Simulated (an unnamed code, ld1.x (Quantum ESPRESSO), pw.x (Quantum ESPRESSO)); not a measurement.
## Equation-of-state test of one ultrasoft potential (P (Z = 15))

- Element: phosphorus (P)
- Generator: ld1.x (Quantum ESPRESSO) 7.5
- Type: ultrasoft
- Functional: PBEsol
- Relativity: scalar-relativistic
- Frozen core: [Ne]
- Valence charge: 5
- Reference configuration: 3s2 3p3
- Partial waves: 3s (bound): rcut 1.40, rcutus 1.85 bohr; 3s channel at -0.35 Ry: rcut 1.40, rcutus 1.85 bohr; 3p (bound): rcut 1.15, rcutus 1.35 bohr; 3p channel at 0.4 Ry: rcut 1.15, rcutus 1.35 bohr; 3d channel at 0.45 Ry: rcut 1.65, rcutus 2.05 bohr; 3d channel at 2.6 Ry: rcut 1.65, rcutus 2.05 bohr
- Local potential: all-electron potential smoothed inside 1.30 bohr (lloc = -1)
- Core correction: none
- Augmentation charge: PSQ, radius 1.05 bohr

Atomic tests: cutoffs needed: 10 Ry and 30 Ry (the cutoffs (Ry, on a coarse ladder) from which the occupation-weighted sum of valence levels, in a spherical-Bessel basis at the reference potential, stays within 10 and 1 mRy of its value at 400 Ry); ghost test: no extra level below or beside the all-electron valence levels (s, p, d, f tested) (spherical-Bessel basis up to 400 Ry, 20 bohr box); largest excitation error: +74 meV (all-electron minus pseudo) for 3s1 3p0, out of 7 test configurations.

Crystal test: sc P in pw.x 7.5, no spin, 13³ k-points, Fermi–Dirac smearing 0.01 Ry, cutoffs 40/540 Ry. The lattice is a test structure that the element need not adopt, and mesh and smearing are coarse.

pw.x input:

```
&control
  calculation='scf', prefix='x', pseudo_dir='./', outdir='./tmp', tstress=.true., disk_io='none'
/
&system
  ibrav=0, nat=1, ntyp=1, ecutwfc=40, ecutrho=540, nbnd=9,
  occupations='smearing', smearing='fd', degauss=0.01
/
&electrons
  conv_thr=1e-09, mixing_beta=0.4, electron_maxstep=70
/
ATOMIC_SPECIES
P 1.0 P.UPF
CELL_PARAMETERS angstrom
  2.42190593 0.00000000 0.00000000
  0.00000000 2.42190593 0.00000000
  0.00000000 0.00000000 2.42190593
ATOMIC_POSITIONS crystal
P 0.0000 0.0000 0.0000
K_POINTS automatic
13 13 13 0 0 0
```

```bash
pw.x < P.scf.in > P.scf.out
```

Question: How does the run end?

Answer: Failed (c_bands: too many bands are not converged). The logarithmic derivative shows an extra or strongly shifted pseudo pole above the reference energy (p near 1.07 Ry). The log shows:

```
Message from routine setup:
     using ibrav=0 with symmetry is DISCOURAGED, use correct ibrav instead
     lattice parameter (alat)  =       4.5767  a.u.
     unit-cell volume          =      95.8668 (a.u.)^3
     number of electrons       =         5.00
     number of Kohn-Sham states=            9
     kinetic-energy cutoff     =      40.0000  Ry
     charge density cutoff     =     540.0000  Ry
     scf convergence threshold =      1.0E-09
     Exchange-correlation= PBESOL
     number of k points=    84  Fermi-Dirac smearing, width (Ry)=  0.0100
     iteration #  1     ecut=    40.00 Ry     beta= 0.40
     c_bands:  1 eigenvalues not converged
     c_bands:  1 eigenvalues not converged
     c_bands:  2 eigenvalues not converged
     c_bands:  1 eigenvalues not converged
     [... 68 repeated lines left out ...]
     total energy              =     -13.21282812 Ry
     estimated scf accuracy    <       0.00415852 Ry
     iteration #  2     ecut=    40.00 Ry     beta= 0.40
     [... 21 repeated lines left out ...]
     total energy              =     -13.21561918 Ry
     estimated scf accuracy    <       0.00161992 Ry
     iteration #  3     ecut=    40.00 Ry     beta= 0.40
     [... 28 repeated lines left out ...]
     total energy              =     -13.21771690 Ry
     estimated scf accuracy    <       0.00000246 Ry
     iteration #  4     ecut=    40.00 Ry     beta= 0.40
     [... 3 repeated lines left out ...]
     Error in routine c_bands (1):
     too many bands are not converged
```
